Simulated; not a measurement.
The calculation used an electronic-structure code, DFT PBE, scalar-relativistic, plane waves, PAW. All cells share a 420 eV cutoff and Γ-centred k meshes spaced at most about 0.3 Å⁻¹ (about 0.25 or finer for metals, 2π included). Spin is collinear in cells that carry moments; the others ran without spin or lost their moments.

All energies are static (0 K, no zero-point motion).

Task: Which of these relaxed structures of ZrTiSe₃ is the lowest in energy?
A.
(parallel moments up to 1.2 μB)
Space group Pm-3m (No. 221). a = 4.878 Å, b = 4.878 Å, c = 4.878 Å, α = 90.00°, β = 90.00°, γ = 90.00°
```tsv
atom	site	symmetry	x	y	z
Ti	1b	m-3m	0.5000	0.5000	0.5000
Zr	1a	m-3m	0.0000	0.0000	0.0000
Se	3c	4/mm.m	0.5000	0.0000	0.5000
```

B.
(parallel moments up to 1.5 μB)
Space group P6/mmm (No. 191). a = 5.674 Å, b = 5.674 Å, c = 5.407 Å, α = 90.00°, β = 90.00°, γ = 120.00°
```tsv
atom	site	symmetry	x	y	z
Zr	1b	6/mmm	0.0000	0.0000	0.5000
Ti	1a	6/mmm	0.0000	0.0000	0.0000
Se	3g	mmm	0.5000	0.0000	0.5000
```

C.
(no moments)
Space group Pm-3m (No. 221). a = 4.860 Å, b = 4.860 Å, c = 4.860 Å, α = 90.00°, β = 90.00°, γ = 90.00°
```json
{"atom": "Zr", "site": "1b", "symmetry": "m-3m", "x": "0.5000", "y": "0.5000", "z": "0.5000"}
{"atom": "Ti", "site": "1a", "symmetry": "m-3m", "x": "0.0000", "y": "0.0000", "z": "0.0000"}
{"atom": "Se", "site": "3d", "symmetry": "4/mm.m", "x": "0.0000", "y": "0.5000", "z": "0.0000"}
```

D.
(parallel moments up to 2.0 μB)
Space group Pm-3m (No. 221). a = 5.177 Å, b = 5.177 Å, c = 5.177 Å, α = 90.00°, β = 90.00°, γ = 90.00°
| atom | site | symmetry | x | y | z |
| --- | --- | --- | --- | --- | --- |
| Zr | 1a | m-3m | 0.0000 | 0.0000 | 0.0000 |
| Ti | 1b | m-3m | 0.5000 | 0.5000 | 0.5000 |
| Se | 3d | 4/mm.m | 0.0000 | 0.0000 | 0.5000 |

Result: A. The next of these, C, lies 26 meV/atom higher. Forms: A cubic perovskite type, Pm-3m; C cubic perovskite type, Pm-3m; D cubic perovskite type, Pm-3m; B P6/mmm. Counting Se atoms around Ti and Zr (those within 1.25 times the shortest such distance or 1.15 times the sum of covalent radii, 1.27 where that leaves under three; the shortest distance is added where it exceeds 1.18 times the sum of covalent radii): A has Zr 12, Ti 6; C has Zr 12, Ti 6; D has Zr 6, Ti 12 from 3.7 Å; B has Zr 6, Ti 12 from 3.9 Å. All come from invented guesses.

For metals, differences of a few meV/atom aren't resolved. The magnetic state reached may not be the lowest. Cells relaxed within their symmetry can be saddle points. Some candidate types were left out of the draw beforehand, so a known form may be missing.
